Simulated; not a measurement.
# Pressure against volume in Hf2ScO2

It was reached by relaxing an invented guess, and it needn't be the stable form of this composition.

These are results of DFT PBE, scalar-relativistic, plane waves, PAW, not measurements. The final run on the 10-atom cell used 420 eV, a Γ-centred 12×12×2 mesh, 0.10 eV smearing and no spin polarisation.

```cif
data_structure
_symmetry_space_group_name_H-M 'P6_3/mmc'
_symmetry_Int_Tables_number 194
_cell_length_a 3.1893
_cell_length_b 3.1893
_cell_length_c 15.7758
_cell_angle_alpha 90.000
_cell_angle_beta 90.000
_cell_angle_gamma 120.000
_cell_volume 138.96
loop_
_atom_site_label
_atom_site_type_symbol
_atom_site_symmetry_multiplicity
_atom_site_Wyckoff_symbol
_atom_site_fract_x
_atom_site_fract_y
_atom_site_fract_z
_atom_site_occupancy
Hf1 Hf 4 f 0.66667 0.33333 0.42256 1
Sc1 Sc 2 c 0.33333 0.66667 0.25000 1
O1 O 4 e 0.00000 0.00000 0.33528 1
```

The cell was set to several volumes, with shape and atoms relaxed at each where symmetry leaves them free. Pressure is positive in compression, and energies count from the lowest row. No row has a gap on its mesh.

| row | V (Å³/atom) | P (GPa) | ΔE (meV/atom) |
| --- | --- | --- | --- |
| 1 | 12.229 | 28.72 | 133.5 |
| 2 | 12.646 | ? | ? |
| 3 | 13.063 | 12.07 | 29.7 |
| 4 | 13.479 | 5.55 | 7.0 |
| 5 | 13.896 | 0.00 | 0.0 |
| 6 | 14.313 | -4.73 | 6.3 |
| 7 | 14.730 | -8.74 | 24.0 |
| 8 | 15.286 | -13.17 | 62.4 |

Question: Find B = −V·ΔP/ΔV from rows 4 and 6 and from rows 1 and 3, and from the two its slope B′ and its value B0 at zero pressure.

Answer: Rows 4 and 6 give −(13.479 + 14.313)/2 × (-4.73 − (5.55))/(14.313 − 13.479) = 171.3 GPa at a mean pressure of 0.41 GPa. Rows 1 and 3 give −(12.229 + 13.063)/2 × (12.07 − (28.72))/(13.063 − 12.229) = 252.5 GPa at a mean pressure of 20.39 GPa. So B′ = (252.5 − 171.3)/(20.39 − (0.41)) = 4.06 and B0 = 171.3 − 4.06 × (0.41) = 169.6 GPa. A third-order Birch–Murnaghan fit to all the energies gives B0 = 170.4 GPa and B′ = 4.3.

Question: Estimate the pressure and energy of row 2.

Answer: From row 5, V0 = 13.896 × (1 + (0.00)/169.6) = 13.896 Å³/atom. Murnaghan's form P = (B0/B′)·[(V0/V)^B′ − 1] gives (169.6/4.06) × [(13.896/12.646)^4.06 − 1] = 19.48 GPa; the computed pressure is 19.72 GPa, so the estimate is off by -0.24 GPa. The work of compression from row 3, with the mean of the two pressures, gives ΔE = 29.7 + (19.48 + 12.07)/2 × (13.063 − 12.646)/160.2 × 1000 = 70.8 meV/atom (1 eV/Å³ = 160.2 GPa); the computed value is 70.8 meV/atom.

Spin–orbit coupling, which can matter for Hf, is left out. All volumes keep the k mesh of the relaxed cell. A structure relaxed within its symmetry needn't be a true minimum.

Wall time of the runs with 10 atoms in the input, where recorded: PBE cell relaxation (2 runs), 51 s to 3.8 min each; PBE fixed-volume relaxation (7 runs), 2.4 to 3.4 min each. They ran on one thread of AMD EPYC 7R43 (Zen 3). Launch command: `dft run input.yaml --threads 1 --pin off --max-ram 2560MiB --backend cpu --events-out ev --progress --plain --runs-dir out`. Each time covers all that its run computed. The hosts were shared, so the times are rough. The program was a development build.
